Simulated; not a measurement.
Notes on La

```yaml
crystal:
  lattice:
    - [1.97488, 3.29911, -0.04781]
    - [-1.95460, 3.28740, -0.02755]
    - [-0.03214, -0.06900, 6.40545]
  atoms:
    - { symbol: La, position: [0.33546, 0.30923, 0.23983] }
    - { symbol: La, position: [0.67582, 0.67854, 0.74377] }
```

Method: PBE, no spin polarisation; PAW, plane waves to 420 eV, 5×5×3 (shifted by 0, 0.5, 0 steps) mesh, fermi-dirac occupations (width 0.1 eV), atoms fixed.

**Electronic structure.** It is a metal, with about 3.4 states/eV a cell as the mean within 0.25 eV of the Fermi level, mostly La d (81 %).
**Stress.** The pressure is -2.3 GPa (compression positive), so with the atoms held at these fractions the cell would first shrink. The principal stresses -3.0, -2.7, -1.3 GPa differ, so its shape would change too.
**Forces.** The largest is on La1 (and as large on other atoms): 0.07 eV/Å, components (-0.03, 0.05, 0.03). It makes 146° with the line to a nearest neighbour, La2 at 3.82 Å, pointing away from it.
**Contacts.** La–La at 3.82 Å: least valence density 0.08 e/Å³ and ELF 0.12 there. Both are smooth PAW fields, read partly inside the augmentation spheres.

Origin: a known structure type with other elements, at an estimated volume, so it need not be a known compound. Caveats: many states at the Fermi level without spin polarisation, so a magnetic state may lie lower; the k mesh is coarse if the cell is a metal; f levels without a U or exact exchange are poorly placed.

Time and hardware: the run behind this (2 atoms in its input) took 16 s of wall time on one thread (processor not recorded). The program was a development build.
